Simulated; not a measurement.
MgSe: rattling a relaxed structure

The structure comes from a generated guess, relaxed at this level; another structure or a mixture of phases may lie lower.

Level of theory: DFT PBE, scalar-relativistic, plane waves, PAW. Settings: cutoff 420 eV, Γ-centred mesh 4×6×4 on the computed 8-atom cell, Gaussian smearing of 0.02 eV; no spin polarisation.

The cell below (8 atoms, space group Pnma (No. 62)) is relaxed within its symmetry.

```yaml
crystal:
  lattice:
    - [6.89133, 0.00000, 0.00000]
    - [0.00000, 4.40224, 0.00000]
    - [0.00000, 0.00000, 7.42734]
  atoms:
    - { symbol: Mg, position: [0.84488, 0.75000, 0.39874] }
    - { symbol: Mg, position: [0.65512, 0.25000, 0.89874] }
    - { symbol: Mg, position: [0.34488, 0.75000, 0.10126] }
    - { symbol: Mg, position: [0.15512, 0.25000, 0.60126] }
    - { symbol: Se, position: [0.77242, 0.25000, 0.57085] }
    - { symbol: Se, position: [0.72758, 0.75000, 0.07085] }
    - { symbol: Se, position: [0.27242, 0.25000, 0.92915] }
    - { symbol: Se, position: [0.22758, 0.75000, 0.42915] }
```

For the test it was strained at random (σ = 1.5 % a component), the atoms were moved at random (σ = 0.10 Å), and all was relaxed again on a coarse 4×2×2 mesh (in the run’s order of axes) with 0.10 eV smearing, with no symmetry imposed.

Task: What happens?

Result: It returns, within 1 meV/atom of the unmoved cell on that mesh and with the same symmetry when read at 0.1 Å (P2_12_12_1 at 0.01 Å, so small strains and shifts remain). So it is stable against the distortions that fit this cell and that this random move excites. Modes that don't fit the cell aren't tested.

Wall time of the runs with 8 atoms in the input, where recorded: PBE single point, 9.1 s; PBE cell relaxation (2 runs), 63 s to 3.3 min each. They ran on one thread of Arm Neoverse V1. Launch command: `dft run input.yaml --threads 1 --pin off --max-ram 2560MiB --backend cpu --events-out ev --progress --plain --runs-dir out`. This isn't a like-for-like benchmark. The hosts were shared, and the program was a development build.
